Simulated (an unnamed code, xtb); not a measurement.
Group exchange: C4H8 + CH9NSi2 → C3H8Si + C2H9NSi

Species: C4H8 (1-butene) `C=CCC`, singlet; CH9NSi2 `CN([SiH3])[SiH3]`, singlet; C3H8Si (prop-2-enylsilane) `C=CC[SiH3]`, singlet; C2H9NSi `CN(C)[SiH3]`, singlet. The partners trade CH3 for SiH3: C–CH3 and N–SiH3 bonds give way to C–SiH3 and N–CH3.

Shapes, held fixed at every level: PBE0-D4/def2-TZVP. Flexible molecules stand in one conformer, not always the lowest. Programs: unnamed code, xtb 6.7.1. Electronic energies: no zero-point or thermal term.

```csv
level,kind,ΔE (kJ/mol),less CCSD(T)/CBS estimate,core time (sum over the molecules)
GFN1-xTB,semi-empirical,+119.0,+25.8,–
HF/def2-TZVPP,Hartree–Fock,+100.8,+7.6,–
PBE-D4/def2-TZVPP,GGA,+80.1,-13.1,20 s
r2SCAN-D4/def2-TZVPP,meta-GGA,+88.0,-5.2,31 s
B3LYP-D4/def2-TZVPP,global hybrid,+88.9,-4.3,35 s
PBE0-D4/def2-TZVPP,global hybrid,+84.6,-8.6,21 s
B2PLYP/def2-TZVPP,double hybrid,+92.3,-0.9,41 s
CCSD(T)/CBS estimate,coupled cluster or CI,+93.2,0.0,16 min
```

The highest level, CCSD(T)/CBS estimate, gives ΔE = +93.2 kJ/mol; the levels span +80.1 to +119.0. The column of differences is taken from that level and isn't an error. No measured value is set beside it here. The CBS estimate extrapolates MP2 from def2-TZVPP and def2-QZVPP and adds CCSD(T) − MP2 in the triple-zeta set, cores frozen. Core time is wall time times threads, on shared x86 and Arm servers, and rough.

Every level puts the exchange clearly uphill, so silyl prefers nitrogen and methyl prefers carbon, and the sign doesn't depend on the treatment of correlation. The main reason is electronegativity. Silicon is more electropositive than carbon and gains more from a polar bond to nitrogen, whereas the C–Si bond formed in its place is much less polar. Donation from the nitrogen lone pair into Si–H antibonding orbitals adds to the preference. Because two silyl groups share that lone pair in the reactant, losing one probably costs less than losing the only silyl group of a monosilylamine. Hyperconjugation between the C–Si bond and the π system in the allylsilane recovers only a little.

The density functionals, including the double hybrid, all fall below the coupled-cluster value, while Hartree–Fock and GFN1-xTB lie above it. Exact exchange raises the energy from PBE to PBE0, but its share alone doesn't order the functionals, since r2SCAN lies above PBE0. The reaction energies don't separate bond polarity from lone-pair delocalisation.

Time and hardware: various AMD EPYC and Intel Xeon processors (where recorded). For example: PBE0-D4/def2-TZVPP single point in the unnamed code (4 runs, 12 to 13 atoms), 1.9 to 3.1 s each on 2 to 4 threads; B3LYP-D4/def2-TZVPP single point in the unnamed code (4 runs, 12 to 13 atoms), 3 to 4.8 s each on 2 to 4 threads; PBE0-D4/def2-TZVP vibrational analysis in the unnamed code (3 runs, 12 to 13 atoms), 97 s to 2.6 min each on 2 to 4 threads. The times give a sense of scale, and aren't a controlled comparison. Some hosts were shared, so the times are rough. The unnamed code was a development build.
